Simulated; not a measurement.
Zr started on a Ba site next to Ba started on a Ti site in cubic perovskite BaTiO3, 40 atoms, charge 0

All numbers come from an electronic-structure code (PAW, plane waves, no spin–orbit coupling) at the single k point (¼, ¼, ¼) without its symmetry partners. The atoms were relaxed with PBEsol in a fixed cell; other functionals are single points on those atoms unless said otherwise. The valence top and gap of the host come from its small cell on a dense mesh, with the band extrema sought between the mesh points, lined up by the mean potential, PBEsol gap 1.81 eV, r²SCAN gap 2.22 eV.

Relaxed structure:

```cif
data_structure
_symmetry_space_group_name_H-M 'P 1'
_symmetry_Int_Tables_number 1
_cell_length_a 7.9404
_cell_length_b 7.9404
_cell_length_c 7.9404
_cell_angle_alpha 90.000
_cell_angle_beta 90.000
_cell_angle_gamma 90.000
_cell_volume 500.65
loop_
_atom_site_label
_atom_site_type_symbol
_atom_site_fract_x
_atom_site_fract_y
_atom_site_fract_z
_atom_site_occupancy
Ba1 Ba 0.97815 0.99796 0.99145 1
Ba2 Ba 0.99159 0.99948 0.50339 1
Ba3 Ba 0.99177 0.49456 0.99420 1
Ba4 Ba 0.98235 0.49208 0.50087 1
Ba5 Ba 0.50781 0.98881 0.97856 1
Ba6 Ba 0.50680 0.99294 0.50809 1
Ba7 Ba 0.50761 0.50544 0.99098 1
Ba8 Ba 0.26132 0.21673 0.22886 1
Zr1 Zr 0.41350 0.51180 0.47857 1
Ti1 Ti 0.24145 0.24221 0.74501 1
Ti2 Ti 0.23113 0.74631 0.23454 1
Ti3 Ti 0.23868 0.74704 0.74390 1
Ti4 Ti 0.74042 0.24412 0.24811 1
Ti5 Ti 0.73772 0.24886 0.73807 1
Ti6 Ti 0.74110 0.73456 0.24988 1
Ti7 Ti 0.74322 0.74077 0.73772 1
O1 O 0.26055 0.30967 0.95740 1
O2 O 0.26059 0.29039 0.51849 1
O3 O 0.25216 0.73369 0.99621 1
O4 O 0.25403 0.75196 0.50556 1
O5 O 0.72692 0.25014 0.00879 1
O6 O 0.76519 0.23772 0.51338 1
O7 O 0.74296 0.75484 0.00652 1
O8 O 0.76768 0.75577 0.50610 1
O9 O 0.96705 0.23522 0.25554 1
O10 O 0.00222 0.25502 0.75502 1
O11 O 0.00237 0.78239 0.24802 1
O12 O 0.00491 0.74427 0.75629 1
O13 O 0.53263 0.34080 0.32775 1
O14 O 0.50680 0.24454 0.74069 1
O15 O 0.51649 0.68830 0.29677 1
O16 O 0.50949 0.75312 0.74110 1
O17 O 0.33334 0.94066 0.24700 1
O18 O 0.24682 0.00202 0.75418 1
O19 O 0.24151 0.51856 0.28813 1
O20 O 0.28380 0.51750 0.71892 1
O21 O 0.71194 0.00560 0.25133 1
O22 O 0.75883 0.99810 0.75433 1
O23 O 0.78959 0.51237 0.24050 1
O24 O 0.75011 0.50150 0.75177 1
```

Chemical potentials μ are those of reference phases of the elements at zero temperature by the same functional (the usual solids, diamond for C, grey Sn, and the molecules H2, N2, O2, F2, Cl2, Br2 and S8).

```tsv
functional	E(defect) − E(host) − Σ nμ + q·E_VBM (eV)	monopole (eV)	alignment (eV)	formation energy at E_F = VBM (eV)	moment (μB)	wall time, shared host
PBEsol	6.14	0.00	0.00	6.14	0 (no spin)	25 s (relaxation)
r²SCAN	6.98	0.00	0.00	6.98	0 (no spin)	7.2 s
```

r²SCAN one-electron levels near the gap (the ten most localised at most), from the host's valence top:

```csv
level (eV),spin,filling,atoms sharing it,element of the atom with most weight
-0.29,both,2.00,18.7,spread
-0.27,both,2.00,21.3,spread
-0.19,both,2.00,19.0,spread
-0.12,both,2.00,16.0,spread
-0.06,both,2.00,18.7,spread
0.02,both,2.00,13.8,spread
0.08,both,2.00,15.6,spread
0.24,both,2.00,14.8,spread
```

All elements are taken at their own reference at once; growth conditions shift these energies, within the limits that competing phases set.

The ideal cubic host may itself distort, and that gain is in these energies.

The runs had no spin; a d shell or close levels can favour a state with a moment.

One k point and a cell of this size can leave errors of several tenths of an eV in such numbers.

The cell has the same composition as one with Zr simply replacing Ti, so the formation energies of 6.14 eV (PBEsol) and 6.98 eV (r²SCAN) describe a cation-exchanged isomer of the familiar isovalent substitution. Most of this cost probably comes from the exchange itself, since both cations sit in sites of the wrong size. Ba²⁺ is far too large for the Ti octahedron and pushes its oxygens outward, yet its Ba–O contacts remain compressed. Zr⁴⁺ is too small for the Ba cage and moves well off centre to gain a few short, strong Zr–O bonds.

In formal charges, the Zr donor and the Ba acceptor compensate each other, which fits the absence of a listed occupied level deep in the gap. The filled states around the valence edge are spread over many atoms and are probably O 2p in character, but they don't establish a hole trap. The high energy agrees with the known preference of Zr for the Ti site, though the barrier for the cations to exchange back remains open.

Hardware for the timed runs behind this: 2 to 8 threads of AMD EPYC 7R13 or Intel Xeon 6975P-C. The machines were shared with other jobs. The program was a development build.
